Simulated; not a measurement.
Structure relaxation of HfSn2

Computed with DFT PBE, scalar-relativistic, plane waves, PAW. Cutoff 420 eV, Γ-centred k mesh, Gaussian smearing, no spin polarisation in the final step.

HfSn2 was placed on the MoSi2 (C11b) structure type (I4/mmm, No. 139), with Hf in place of Mo, Sn in place of Si, at a guessed volume.

```
Hf Sn
1.0
    -1.88364    1.88364    4.62081
     1.88364   -1.88364    4.62081
     1.88364    1.88364   -4.62081
Hf Sn
1 2
Direct
  0.00000 0.00000 0.00000
  0.66500 0.66500 0.00000
  0.33500 0.33500 0.00000
```

Cell and atoms relax at zero pressure; the relaxation can't lower the symmetry of the start. After a coarse first stage the cell is made exact in the group found at 0.06 Å.

Energies over the elements count from the elements' standard structures at the same level, with no empirical corrections.

Question: Describe the relaxed structure.

Answer: It keeps I4/mmm (No. 139). The result has the MoSi2 (C11b) structure. Conventional cell: a = 3.765 Å, c = 9.765 Å. Around Hf lie 8 Sn at 3.09 Å, 2 Sn at 3.31 Å and 4 Hf at 3.77 Å; around Sn lie 4 Hf at 3.09 Å, 5 Sn at 3.15–3.18 Å, 1 Hf at 3.31 Å and 4 Sn at 3.77 Å.

```xyz
3
Lattice="-1.8826 1.8826 4.8825 1.8826 -1.8826 4.8825 1.8826 1.8826 -4.8825" Properties=species:S:1:pos:R:3 pbc="T T T"
Hf    0.0000    0.0000    0.0000
Sn    0.0000    0.0000    6.4583
Sn    0.0000    0.0000    3.3066
```

Question: What are its volume, energy, density and gap?

Answer: The volume per atom is 23.07 Å³. The density is 9.98 g/cm³ and the energy over the elements is -0.15 eV/atom. The gap on the 18×18×18 mesh is 0 eV (a metal).

The final run used a 18×18×18 mesh on its 3-atom cell and 0.10 eV smearing. The k mesh leaves about 4 meV/atom of noise in metals. Spin–orbit coupling is left out. A structure relaxed within its symmetry needn't be a true minimum.

Cost: 3 runs of about 2.4 core-minutes in all, on Intel Xeon 6975P-C (Granite Rapids) (shared hosts).